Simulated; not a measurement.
Structure search: one Si2Ge candidate

Level of theory: DFT PBE, scalar-relativistic, plane waves, PAW. Cutoff 420 eV, Gaussian smearing, Γ-centred meshes. Cell and atoms relax first on a coarse mesh, the cell is then made exact in the group found at 0.06 to 0.08 Å, and last on a converged mesh; the steps can't lower the symmetry of their start. No spin polarisation.

This trial cell of Si2Ge was written down by chemical analogy (P-3m1, No. 164). Its size is a guess.

```yaml
crystal:
  lattice:
    - [3.89000, 0.00000, 0.00000]
    - [-1.94500, 3.36884, 0.00000]
    - [0.00000, 0.00000, 9.53000]
  atoms:
    - { symbol: Si, position: [0.00000, 0.00000, 0.87500] }
    - { symbol: Si, position: [0.00000, 0.00000, 0.12500] }
    - { symbol: Si, position: [0.33333, 0.66667, 0.54170] }
    - { symbol: Si, position: [0.66667, 0.33333, 0.45830] }
    - { symbol: Ge, position: [0.33333, 0.66667, 0.79170] }
    - { symbol: Ge, position: [0.66667, 0.33333, 0.20830] }
```

The zero of energy is the elements' standard structures at the same level; no fitted shifts are applied.

Question: Where does the relaxation end?

Answer: The symmetry stays P-3m1 (No. 164). The volume per atom grows by 2.9 %, from 20.8 to 21.4 Å³. The shortest distance goes from 2.38 Å (Si–Ge and Si–Si) to 2.36 Å (Si–Si). Conventional cell: a = 3.928 Å, c = 9.619 Å. Si on its first site has 1 Si at 2.36 Å and 3 Ge at 2.41 Å; around Si on its second site lie 3 Si at 2.39 Å and 1 Ge at 2.43 Å; around Ge lie 4 Si at 2.41–2.43 Å.

```yaml
crystal:
  lattice:
    - [3.92812, 0.00000, 0.00000]
    - [-1.96406, 3.40185, 0.00000]
    - [0.00000, 0.00000, 9.61937]
  atoms:
    - { symbol: Si, position: [0.00000, 0.00000, 0.87747] }
    - { symbol: Si, position: [0.00000, 0.00000, 0.12253] }
    - { symbol: Si, position: [0.33333, 0.66667, 0.53947] }
    - { symbol: Si, position: [0.66667, 0.33333, 0.46053] }
    - { symbol: Ge, position: [0.33333, 0.66667, 0.79194] }
    - { symbol: Ge, position: [0.66667, 0.33333, 0.20806] }
```

Question: Give its energy and gap.

Answer:

- Formation energy: +0.017 eV/atom
- Gap on the 12×12×4 mesh of the 6-atom cell: 0.59 eV

The formation energy is too near zero to say whether this cell lies below the elements.

The last run used Gaussian smearing of 0.02 eV. Kohn–Sham gaps at this level usually fall short of measured ones. A structure relaxed within its symmetry needn't be a true minimum.

Cost: 3 of the runs behind this (PBE cell relaxation; inputs of 6 atoms) took 5.5 to 27 s of wall time each, on one thread of Intel Xeon 6975P-C (Granite Rapids). Launch command: `dft run input.yaml --threads 1 --pin off --max-ram 2560MiB --backend cpu --events-out ev --progress --plain --runs-dir out`. The hosts were shared with other jobs. The program was a development build.
